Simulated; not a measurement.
Ge₂Sb₂Te polymorphs, one row open

Method: DFT PBE, scalar-relativistic, plane waves, PAW. All cells share a 420 eV cutoff and Γ-centred k meshes spaced at most about 0.3 Å⁻¹ (about 0.25 or finer for metals, 2π included). No spin polarisation.

Temperature and zero-point effects are left out. Rows are sorted by volume; energies count from the lowest form computed. Coordination counts all near atoms (for each partner element, those within 1.25 times its shortest distance or 1.15 times the sum of covalent radii, where it is the nearest in units of that sum or under 1.3; a plus sign parts groups by distance over the sum of covalent radii; the shortest distance is added where it exceeds 1.18 times the sum of covalent radii). The table shows 6 of 8 forms computed.

```
row    form    source  atoms                   coordination  V (Å³/atom)  gap on mesh (eV)  ΔE (meV/atom)
  1  P4/mbm  invented     10    Ge 8, Sb 9, Te 4 from 3.1 Å         24.9                 0            200
  2    P3m1  invented      5               Ge 6, Sb 6, Te 7         26.5                 0             89
  3  I4/mmm  invented      5  Ge 9, Sb 4+4, Te 8 from 3.3 Å         26.9                 0            182
  4  P6/mmm  invented      5               Ge 8, Sb 5, Te 6         27.8                 0              ?
  5  Cmc2_1  invented     10             Ge 4, Sb 3+1, Te 2         31.5                 0              0
  6    Imm2  invented      5           Ge 4, Sb 3+1+2, Te 2         31.7                 0             10
```

The cell of row 4:

```cif
data_structure
_symmetry_space_group_name_H-M 'P6/mmm'
_symmetry_Int_Tables_number 191
_cell_length_a 5.2396
_cell_length_b 5.2396
_cell_length_c 5.8539
_cell_angle_alpha 90.000
_cell_angle_beta 90.000
_cell_angle_gamma 120.000
_cell_volume 139.18
loop_
_atom_site_label
_atom_site_type_symbol
_atom_site_symmetry_multiplicity
_atom_site_Wyckoff_symbol
_atom_site_fract_x
_atom_site_fract_y
_atom_site_fract_z
_atom_site_occupancy
Ge1 Ge 2 d 0.33333 0.66667 0.50000 1
Sb1 Sb 2 c 0.33333 0.66667 0.00000 1
Te1 Te 1 b 0.00000 0.00000 0.50000 1
```

Question: Estimate the missing energy, and say where the row ranks.

Answer: 119 meV/atom, which puts it above row 2 and below row 3. Counting all near atoms, row 4 has Ge 8, Sb 5, Te 6 and the lowest form (row 5) has Ge 4, Sb 3+1, Te 2. Row 4 holds Sb–Sb nets (shortest 3.03 Å); in the lowest form (row 5) the shortest Sb–Sb distance is 3.38 Å, near bonding range too.

An observed structure of this formula, if there is one, may be missing.

Spin–orbit coupling, which can matter for Sb and Te, is left out. Even the lowest of the cells shown lies +0.07 eV/atom against the elements. Cells relaxed within their symmetry can be saddle points. Some types were kept out of the candidates beforehand, so the set may lack a known form.
